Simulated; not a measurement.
A relaxed cell of ReS₂ is given with its symmetry left out. The cell was found from a structure generator's guess, not taken from experiment.

These are results of an electronic-structure code, DFT PBE, scalar-relativistic, plane waves, PAW, not measurements. Cutoff 420 eV, Γ-centred mesh, Gaussian smearing, collinear spin.

```xyz
3
Lattice="0.0000 2.8813 2.8813 2.8813 0.0000 2.8813 2.8813 2.8813 0.0000" Properties=species:S:1:pos:R:3 pbc="T T T"
Re    0.0000    0.0000    0.0000
S     1.4407    1.4407    1.4407
S     4.3220    4.3220    4.3220
```

The zero of energy is the elements' standard structures at the same level; no fitted shifts are applied.

**Question.** Find its symmetry and describe it.

**Answer.** Fm-3m (No. 225), the fluorite type. Conventional cell: a = 5.763 Å. Re has 8 S at 2.50 Å; around S lie 4 Re at 2.50 Å and 6 S at 2.88 Å.

**Question.** How far does it lie from the elements in energy?

**Answer.** +0.02 eV/atom. The formation energy is too near zero to say whether this cell lies below the elements.

**Question.** Is it a metal?

**Answer.** Yes, bands cross the Fermi level on the 14×14×14 mesh.

**Question.** Which magnetic moments does it keep?

**Answer.** 0.00 μB per atom net, the space between the atoms included; by site: all under 0.1 μB.

**Question.** From what recipe could a structure generator have reached it?

**Answer.** One such recipe: ordered vacancies on the cation sites of caesium chloride (Fm-3m, No. 225). Other recipes can lead to the same cell.

The last run used collinear spin, a 14×14×14 mesh for its 3-atom cell and Gaussian smearing of 0.10 eV. For metals, differences of a few meV/atom aren't resolved. Spin–orbit coupling, which can matter for Re, is left out. The reference form of S is held partly by dispersion forces, which this level lacks. A later test with randomly moved atoms came back to the same energy, though modes that don't fit the test's cell weren't probed.

Wall times with 3 atoms in the input, where recorded: PBE single point, 3.5 s; PBE cell relaxation (2 runs), 13 to 68 s each. They ran on one thread of Arm Neoverse V1. Launch command: `dft run input.yaml --threads 1 --pin off --max-ram 2048MiB --backend cpu --events-out ev --progress --plain --runs-dir out`. Each time covers all that its run computed. The hosts were shared, and the program was a development build.
